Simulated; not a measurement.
TaP₂ (CdI2-type structure)

Computed with an electronic-structure code (plane waves, PAW, 420 eV cutoff): PBE, scalar-relativistic, no spin polarisation, 12×12×8 k-mesh, Gaussian smearing of 0.05 eV. The datasets are the program's generated set soft_2.

```
Ta P
1.0
     3.18133    0.00000    0.00000
    -1.59066    2.75511    0.00000
     0.00000    0.00000    5.43169
Ta P
1 2
Direct
  0.00000 0.00000 0.00000
  0.33333 0.66667 0.32245
  0.66667 0.33333 0.67755
```

The cell came from substitution into a structure type; whether the compound takes it is for experiment to say.

The cell has space group P-3m1 (read at 0.01 Å). In it the stress is 0.00, 0.00, 0.00, 0.00, 0.00, 0.00 GPa and the largest force component 0.000 eV/Å. Each change below starts from this cell, without further relaxation. Stress is in GPa, positive in compression, in the order xx, yy, zz, yz, xz, xy; energies are counted from the cell above and are free energies with the smearing's entropy, which match forces and stress in a metal.

Q: One atom was moved along a Cartesian axis, and these forces appeared. Which atom, and about how far?
| atom | Fx (eV/Å) | Fy | Fz |
| --- | --- | --- | --- |
| Ta1 | -0.111 | 0.000 | 0.000 |
| P2 | 0.055 | -0.001 | 0.002 |
| P3 | 0.055 | 0.001 | -0.002 |

A: Atom 1 (Ta) is moved by 0.02 Å along x; the energy changes by 1.1 meV per cell.

Q: What happens when atom 1 (Ta) is moved by 0.20 Å along y?

A: The energy changes by 119.1 meV per cell, and the force on it along the shift is -1.272 eV/Å (−F/u = 6.36 eV/Å²). Stress: 1.17, 1.68, 2.37, 1.40, 0.00, 0.00.
| atom | Fx (eV/Å) | Fy | Fz |
| --- | --- | --- | --- |
| Ta1 | 0.000 | -1.272 | -0.089 |
| P2 | 0.000 | 0.797 | 0.256 |
| P3 | 0.000 | 0.475 | -0.168 |
In a harmonic crystal the energy would rise by −½F·u = ½ × 6.36 × 0.20² eV = 127.2 meV, close to the run's value; the rest is anharmonic or numerical.

Q: What stress follows from an engineering strain of 2 % in xz, atoms carried along?

A: 0.10, 0.09, 0.09, 0.00, -3.12, 0.68 GPa; the energy changes by 9.2 meV per cell.
| atom | Fx (eV/Å) | Fy | Fz |
| --- | --- | --- | --- |
| Ta1 | 0.000 | 0.000 | 0.000 |
| P2 | -0.135 | -0.008 | -0.008 |
| P3 | 0.135 | 0.008 | 0.008 |
The change of the stress over the strain gives a clamped-atom stiffness of about 156 GPa for this component.
In a harmonic crystal the energy would rise by V(½Cε² − σ₀ε), with σ₀ the stress of the unstrained cell, = 9.3 meV, which matches.

Q: What stress follows from an engineering strain of 2 % in xx, atoms carried along?

A: -4.33, -1.31, -2.14, 0.56, 0.00, 0.00 GPa; the energy changes by 13.2 meV per cell.
```
atom  Fx (eV/Å)      Fy      Fz
 Ta1      0.000   0.000   0.000
  P2      0.000   0.035  -0.213
  P3      0.000  -0.035   0.213
```
The change of the stress over the strain gives a clamped-atom stiffness of about 216 GPa for this component, a secant value that lies under the elastic constant in tension and over it in compression, by several per cent for each per cent of strain.
In a harmonic crystal the energy would rise by V(½Cε² − σ₀ε), with σ₀ the stress of the unstrained cell, = 12.9 meV, which matches.

Q: All atoms and the cell are disturbed at random:
```
CELL_PARAMETERS angstrom
3.15843 0.00421 0.02337
-1.57557 2.74484 -0.05156
0.03991 -0.07861 5.44702
ATOMIC_POSITIONS crystal
Ta 0.99027 0.99706 0.99882
P 0.33515 0.66688 0.32836
P 0.67458 0.33606 0.67282
```
Give the energy change, the stress and the forces.

A: 35.9 meV per cell; stress -0.88, 0.53, -2.28, 4.60, -1.95, 0.10 GPa.
| atom | Fx (eV/Å) | Fy | Fz |
| --- | --- | --- | --- |
| Ta1 | 0.172 | 0.088 | 0.136 |
| P2 | -0.131 | 0.129 | -0.294 |
| P3 | -0.042 | -0.217 | 0.158 |

Q: All atoms and the cell are disturbed at random:
```xyz
3
Lattice="3.1387 0.0019 0.0034 -1.5677 2.7480 0.0117 0.0058 0.0263 5.4080" Properties=species:S:1:pos:R:3 pbc="T T T"
Ta   -0.1130    0.0522    0.0141
P     0.2031    1.8063    1.8597
P     1.4867    0.9178    3.5493
```
Give the energy change, the stress and the forces.

A: 233.6 meV per cell; stress 1.01, -2.89, -1.91, -3.92, -2.81, 0.60 GPa.
```tsv
atom	Fx (eV/Å)	Fy	Fz
Ta1	0.667	-0.001	-0.693
P2	-0.881	0.105	-0.447
P3	0.214	-0.104	1.141
```

For elements this heavy, spin–orbit coupling would shift levels and gaps; it isn't included here. The cell is a metal with an odd number of electrons, and spin polarisation wasn't tried.

Cost: 7 timed runs behind this (PBE single point; inputs of 3 atoms) needed 6.5 to 24 s of wall time each (median 15 s), on 2 threads of Arm Neoverse V1. Launch command: `dft run input.yaml --threads 2 --pin off --max-ram 2662MiB --backend cpu --events-out ev --progress --plain --runs-dir out`. The hosts were shared, and the program was a development build.
